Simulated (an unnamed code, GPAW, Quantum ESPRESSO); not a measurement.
## Photoemission of K on a BP sheet in every 14 sites

Wanted: the XPS lines and the band structure of K on a BP sheet in every 14 sites.

Calculated with the unnamed code, Quantum ESPRESSO 7.5 and GPAW 26.7.0; DFT, PBEsol, plane-wave PAW, default files, scalar-relativistic, in the first sound run; inputs show where later runs differ.

### Step 1. The structure

The cell holds 2 atoms: 1 B and 1 P. Cell: a = 3.210 Å, b = 3.210 Å, c = 16.000 Å, α = 90.0°, β = 90.0°, γ = 120.0°. It derives from BP. Vacuum lies along c.

### Step 2. The plain sheet

The plain sheet, as typed and not relaxed, is the reference.

The input, input.yaml:

```yaml
crystal:
  lattice:
    - [3.21, 0.0, 0.0]
    - [-1.605, 2.7799415461, 0.0]
    - [0.0, 0.0, 16.0]
  atoms:
    - { symbol: B, position: [0.3333333333, 0.6666666667, 0.5] }
    - { symbol: P, position: [0.6666666667, 0.3333333333, 0.5] }
kpoints:
  mp_grid: { grid: [24, 24, 1] }
  band_path:
    path:
      - [0.3333333333333, 0.3333333333333, 0.0]
      - [0.0, 0.0, 0.0]
      - [0.5, 0.0, 0.0]
      - [0.3333333333333, 0.3333333333333, 0.0]
    npoints: 20
scf:
  occupations: { method: fermi_dirac, width: 0.03 }
  n_extra_bands: 8
hamiltonian:
  xc: pbesol
  pseudopotentials: { kind: paw }
output:
  forces: true
  write_potential: true
  volumetric_format: []
  efg: { contact_densities: true }
  dos:
    projected: true
    de: 0.05
    e_range: [-30, 12]
    method: { smearing: { sigma: 0.1, scheme: gaussian } }
  fatbands: true
```

Launch:

```console
> dft run input.yaml --threads 8 --pin off --max-ram 22528MiB --backend cpu --events-out ev --progress --plain --runs-dir out
```

Numbers of over 12 decimals in the logs are rounded to 6 here.

Output:

```text
scf.n_extra_bands = 8 over 4 filled bands (N_el = 8.0): the run solves 12 bands
Engine: dft, aarch64-unknown-linux-gnu
Pseudopotentials: kind: paw
Pseudopotential: B, paw, valence charge 3, recommended cutoff 420 eV (normal), B.paw
Pseudopotential: P, paw, valence charge 5, recommended cutoff 420 eV (normal), P.paw
Functional definition: PBEsol
  exchange = pbesol_x
  correlation = pbesol_c
Crystal: 2 atoms, lattice volume = 142.778 Å³
Basis set: ecut = 420 eV, 2825 PW (Γ), exchange–correlation on 48×48×216 points (8 copies of the dense FFT grid, shifted against one another)
Bands: 12, of which v1, the nominal top of the filled ones, is band 4 counted from 1 (3 counted from 0)
Symmetry: 12 space group operations
Space group: P-6m2 (ITA 187), of the structure as read, at distance tolerance 5.2e-5 Å
k-points: 61 of 576 (time reversal used)
Non-local potential: B, projectors of the file, l = 0: 2, l = 1: 2, l = 2: 1
Non-local potential: P, projectors of the file, l = 0: 2, l = 1: 2, l = 2: 2
PAW form: soft (Blöchl's): semilocal exchange-correlation on the pseudo side does not see the compensation charge
PAW frozen core: B, regenerated for the run's functional, and the local potential with it (the file was generated under x = pbe(κ = 0.804, μ = 0.219515), c = pbe(β = 0.066725))
PAW frozen core: P, regenerated for the run's functional, and the local potential with it (the file was generated under x = pbe(κ = 0.804, μ = 0.219515), c = pbe(β = 0.066725))
PAW one-centre angular grid: B, 110 points (default); XC on 64 Gauss nodes
PAW one-centre angular grid: P, 110 points (default); XC on 64 Gauss nodes
Initial density: superposition of atomic densities (neutral atoms: chi_scale 0, normalization atom), corrected by the library's trained network
Initial wavefunctions: pseudopotential atomic-orbital guess
Functional: x = pbesol(κ = 0.804, μ = 0.123457), c = pbesol(β = 0.046)
SCF iter   1: F=—  HF=-892.619367 eV  |F-HF|=—  |Δ(HF+E_count)|=         —  Δρ=1.40e-3  dr2=2.62e-3  ethr=1.77e-3  ⟨swp⟩=6.9  Hψ=6389  notcnv=0  defer=11
preconditioner: auto → none  [insulator: Δε(μ)=0.846 eV  Ē_g=12.975 eV  σ=0.030 eV  W_gap=1.00  n_scr=8 (ndim 8)  ℏωp=8.8 eV  f_vac=0.700  D(μ)=0.00/eV (n_scr^D=0)  ε∞_Penn≈1.5]
SCF iter   2: F=—  HF=-892.621486 eV  |F-HF|=—  |Δ(HF+E_count)|=   2.12e-3  Δρ=6.02e-4  dr2=4.78e-4  ethr=3.28e-5  ⟨swp⟩=3.0  Hψ=1887  notcnv=0  defer=138
SCF iter   3: F=—  HF=-892.621938 eV  |F-HF|=—  |Δ(HF+E_count)|=   4.52e-4  Δρ=1.40e-4  dr2=3.85e-5  ethr=5.97e-6  ⟨swp⟩=2.8  Hψ=1148  notcnv=0  defer=138
SCF iter   4: F=—  HF=-892.621940 eV  |F-HF|=—  |Δ(HF+E_count)|=   1.65e-6  Δρ=5.20e-5  dr2=3.88e-6  ethr=4.82e-7  ⟨swp⟩=2.3  Hψ=823  notcnv=0  defer=138
SCF iter   5: F=—  HF=-892.621943 eV  |F-HF|=—  |Δ(HF+E_count)|=   2.98e-6  Δρ=1.81e-5  dr2=4.90e-7  ethr=4.85e-8  ⟨swp⟩=2.0  Hψ=1046  notcnv=0  defer=138
iter 6 met the thresholds in force, and the SCF goes on: an eigenvalue changes by 42.14 meV, over its tolerance of 10.00 meV (output.eigenvalues, Limitations)
SCF iter   6: F=-892.621944 eV  HF=-892.621944 eV  |F-HF|=9.29e-8  |Δ(HF+E_count)|=   9.55e-7  Δρ=3.09e-6  dr2=1.06e-8  ethr=1.25e-9  ⟨swp⟩=17.7  Hψ=6359  notcnv=0
SCF iter   7: F=-892.621944 eV  HF=-892.621944 eV  |F-HF|=5.66e-10  |Δ(HF+E_count)|=   9.64e-8  Δρ=1.48e-6  dr2=3.02e-9  ethr=1.33e-10  ⟨swp⟩=11.2  Hψ=4920  notcnv=0
SCF 1 converged in 7 iterations: F = -892.621944 eV  dr2 = 3.02e-9
  greatest PAW one-centre occupation: 0.774 electrons in one spin orbital (limit 2), on the P atom at site 1 (counted from 0), in its partial waves of l = 0
NSCF: frozen V_eff on 61 k-points
SCF converged after 7 iterations
an eigenvalue changed by more than its tolerance at an iteration that met the thresholds in force, so the SCF went on 1 time: the last check found none over its tolerance
Free energy (F): -892.621944 eV
Harris-Foulkes:  -892.621944 eV  (|F-HF|=5.66e-10)
Internal energy: -892.621944 eV  (E = F + TS)
E sigma→0 (E₀):  -892.621944 eV
Fermi energy:    -2.424644 eV
--- Per-component energies (eV) ---
  E_band       = -71.040621
  E_kinetic    = 118.343722
  E_local      = -1423.246427  (includes V_loc(G=0)·N_el)
  E_nonlocal   = 46.171944
  E_hartree    = 647.887804
  E_xc         = -92.179033
  E_vxc        = -97.617579  (∫ρ·V_xc dr)
  E_paw        = -629.759393  (= ΣΔE_a)
  E_vpaw       = -10.467501  (= ΣTr[D̂ρ^β])
  E_aug_tail   = 0.000000  (compensation charges beyond the density's cutoff)
  E_ewald      = 440.098631
  E_core_change = 0.060807  (= ΣΔE_core)
  E_smearing   = -0.000000  (= −TS)
  E_closure    = -0.000000  (closes the sum)
  Σ components = -892.621944   (vs F -892.621944, Δ=0.00e0)
--- Forces (eV/Å), atoms counted from 1 ---
  atom   1  B      0.00000000    -0.00000000     0.00000000
  atom   2  P     -0.00000000    -0.00000000     0.00000000
  max |Σ_I F_I| component: 2.78e-16 eV/Å
--- PAW observables at the nuclei: V_zz in 10²¹ V/m², potentials from the cell's mean, atoms counted from 1 ---
  atom   1  B  V_zz =    +1.800508   η = 0.0000   by run symmetry: allowed
            electrostatic potential = -313.010489 V   contact ρ = 481.966807 e/Å³
  atom   2  P  V_zz =    +1.270893   η = 0.0000   by run symmetry: allowed
            electrostatic potential = -1483.097972 V   contact ρ = 15957.157475 e/Å³
--- Band table (eV; the first three rows and the last of 61) ---
  k-point 0: bands = [-16.5489, -7.0380, -4.4974, -4.4974, 0.9724, 1.7611, 1.7611, 2.2262, ... 4 higher]
  k-point 1: bands = [-16.5224, -7.0092, -4.6398, -4.5521, 1.0019, 1.7082, 1.8720, 2.2591, ... 4 higher]
  k-point 2: bands = [-16.4431, -6.9229, -5.0349, -4.7042, 1.0854, 1.5780, 2.1924, 2.3577, ... 4 higher]
  k-point 60: bands = [-13.1043, -10.7442, -9.1731, -2.8586, -1.9903, 3.4272, 4.4368, 5.5113, ... 4 higher]
```

The job ended after 5.7 s (8 threads of Arm Neoverse N1, shared host; peak memory 0.6 GiB).

Numbers from this step:

```yaml
free_energy: -892.6219 eV
fermi_energy: -2.425 eV
symmetry_operations: 12
gap_on_the_k_mesh: 0.8683 eV
zero_of_energy: valence-band maximum
share_of_occupied_states_in_no_projected_shell: 0.0112 of the occupied states in the window
gap_on_the_path: 0.8683 eV
least_direct_gap_on_the_path: 0.8683 eV
valence_top_on_path: 0 eV
ionisation_potential_upper_face: 5.173 eV
upper_vacuum_level_less_the_lowest_empty_level_kohn_sham_affinity: 4.305 eV
ionisation_potential_lower_face: 5.173 eV
```

The electronic bands at the labelled points (eV, zero at the valence-band maximum; v1 is the highest filled band, c1 the lowest empty one):

```csv
point,v4,v3,v2,v1,c1,c2,c3,c4
K,-10.25,-7.89,-6.32,0.00,0.87,6.29,7.29,8.37
halfway,-12.46,-5.27,-3.80,-2.83,4.54,4.81,5.44,6.45
Γ,-13.69,-4.18,-1.64,-1.64,3.83,4.62,4.62,5.08
halfway,-12.76,-4.96,-3.16,-2.84,3.49,5.03,5.11,6.28
M,-10.89,-8.33,-3.64,-1.06,1.44,2.79,7.87,8.86
halfway,-10.64,-8.12,-5.02,-0.72,1.36,4.79,7.47,8.07
K,-10.25,-7.89,-6.32,0.00,0.87,6.29,7.29,8.37
```

Of the projections kept (B1, P2, not projected), the largest for each band there; the rest of the weight can lie on other orbitals:

```csv
point,v4,v3,v2,v1,c1,c2,c3,c4
K,P2 0.56,P2 0.53,P2 0.50,P2 1.00,B1 0.96,not projected 1.00,not projected 0.48,not projected 0.94
Γ,P2 0.55,P2 0.54,B1 0.57,B1 0.57,not projected 0.99,P2 0.55,P2 0.55,not projected 0.98
M,P2 0.53,P2 0.56,B1 0.50,P2 0.66,B1 0.60,B1 0.47,not projected 0.97,not projected 0.99
K,P2 0.56,P2 0.53,P2 0.50,P2 1.00,B1 0.96,not projected 1.00,not projected 0.48,not projected 0.94
```

The electronic bands as a text plot (rows in eV, shown from -8.0 to 5.8 only):

```
    5.5 |        ++++  + +++++++++++++++ + ++               +
    4.9 |          ++++++    +++++++     ++                +
    4.3 |           +  ++++++++++++++++++  ++             +
    3.8 |         ++       ++++++++++++++++  ++         ++
    3.2 |        +                         +++++++     +
    2.6 |       +                               +++++++
    2.0 |    +++                                  +
    1.5 |  ++                                      +++++++++++
    0.9 |++                                                   +++
    0.3 |
   -0.3 |***                                                 ****
   -0.8 |   **                                       ********
   -1.4 |     ***              ***                ***
   -2.0 |        *         ***** ******        ***
   -2.5 |         ***   *****       ** ***  ***
   -3.1 |            ***  *           *  *******
   -3.7 |           *** *****        ****       ********
   -4.3 |         **   *     ********   **              **
   -4.8 |       **   **                   *               *
   -5.4 |    ***    *                      *               **
   -6.0 | ***     **                        *                ***
   -6.6 |*       *                           ***                *
   -7.1 |     ***                               *
   -7.7 |*****                                   **          ****
         K                      Γ                    M          K
```

The DOS has structure finer than the step of the table below, so its rows give means over 1 eV, whole bins alone (the curve runs from -15.4 to 7.31 eV). Peaks (eV: height): total 4.4: 1.71, 5.7: 2.30, 6.3: 2.65, 7.1: 2.91; P 3p -7.9: 0.587, -3.7: 0.837, -1.2: 0.585, -0.9: 0.626; B 2p -3.7: 0.788, -2.5: 0.499, 1.4: 0.589, 4.4: 0.536; P 3s -12.1: 0.281, -11.8: 0.296, -11.4: 0.343, -10.8: 0.537; B 2s -13.5: 0.188, -7.9: 0.383, 3.0: 0.215, 3.4: 0.220.

The DOS by E, zero at the valence-band maximum; means over each step; values in states/eV/cell:

```csv
E (eV),total,P 3p,B 2p,P 3s,B 2s
-14,0.0911,0.00171,0.00282,0.0478,0.0378
-13,0.490,0.0354,0.0644,0.228,0.156
-12,0.543,0.0539,0.130,0.237,0.115
-11,0.764,0.0426,0.257,0.370,0.0874
-10,0.111,0.00198,0.0453,0.0599,0.00349
-9,5.7e-4,3.1e-4,7.1e-5,4.1e-6,1.7e-4
-8,0.670,0.350,0.0811,0.0203,0.209
-7,0.417,0.196,0.0827,0.0337,0.0992
-6,0.498,0.233,0.168,0.0286,0.0618
-5,0.614,0.286,0.242,0.0261,0.0537
-4,1.16,0.565,0.517,0.0188,0.0373
-3,1.08,0.545,0.501,0.00764,0.0153
-2,0.843,0.449,0.378,0.00151,0.00325
-1,0.610,0.402,0.202,0,0
0,0.109,0.0883,0.0199,0,0
1,0.284,0.0707,0.197,0,0
2,0.538,0.183,0.315,1.2e-6,1.4e-6
3,0.779,0.183,0.257,0.112,0.125
4,1.31,0.250,0.351,0.167,0.116
5,1.30,0.227,0.281,0.0825,0.0469
6,1.99,0.229,0.236,0.0971,0.101
```

From the valence-band maximum. The planar mean, electrostatic potential by z:

z (Å), planar mean, electrostatic potential (eV) and a bar from the least value:
```
      0.0        5.2 ##############################
      0.5        5.2 ##############################
      1.0        5.2 ##############################
      1.5        5.2 ##############################
      2.0        5.2 ##############################
      2.5        5.2 ##############################
      3.0        5.2 ##############################
      3.5        5.2 ##############################
      4.0        5.2 ##############################
      4.5        5.2 ##############################
      5.0        5.2 ##############################
      5.5        5.1 ##############################
      6.0        5.0 ##############################
      6.5        4.4 #############################
      7.0        1.5 ##########################
      7.5       -9.6 #############
      8.0      -20.5 
      8.5       -9.6 #############
      9.0        1.5 ##########################
      9.5        4.4 #############################
     10.0        5.0 ##############################
     10.5        5.1 ##############################
     11.0        5.2 ##############################
     11.5        5.2 ##############################
     12.0        5.2 ##############################
     12.5        5.2 ##############################
     13.0        5.2 ##############################
     13.5        5.2 ##############################
     14.0        5.2 ##############################
     14.5        5.2 ##############################
     15.0        5.2 ##############################
     15.5        5.2 ##############################
```

Recipe: projected DOS times atomic cross section and asymmetry factor (unpolarised light, 45° from the beam), occupied states only, Fermi edge at 300 K, a Lorentzian width of 0.1 eV growing by 0.05 eV per eV of binding energy, and a resolution of 0.3 eV. Each atom is damped by exp[−depth/(λ cos θ)], θ = 0° from the normal, λ from the universal curve. Curves are cut 10 eV under the photon energy, above any shell that the free atom's threshold puts out of reach, or at the lower edge of the window: 11.2 eV at 21.2 eV, 15.4 eV at 150 eV, 15.4 eV at 1486.7 eV, 15.4 eV at 5414.7 eV and 15.4 eV at 5950 eV. Matrix elements of the solid and inelastic losses aren't modelled, nor non-dipole terms, which matter above 3 keV.

How the area divides among the shells (%):

```csv
shell,21.2 eV,150 eV,1486.7 eV,5414.7 eV,5950 eV
B 2s,7.1,14.3,8.1,5.5,5.4
B 2p,70.4,7.7,0.6,0.1,0.1
P 3s,0.6,18.9,52.3,75.6,77.0
P 3p,21.9,59.1,39.0,18.8,17.6
```

(Continued in part 2 of 7.)

[Logs are printed without paths, hosts, clocks, repeated set-up lines and the standing remarks that a program may print on its own settings, such as how far it seeks lower states.]

[Hosts, paths, dates, database ids (printed as entryN), source tags and the programs' standing remarks are cut or masked in the printed files.]

[Maps of the electrostatic potential energy from the unnamed code leave out the sawtooth potential of an applied field or a dipole correction, so their vacuum need not be flat; work functions include it.]
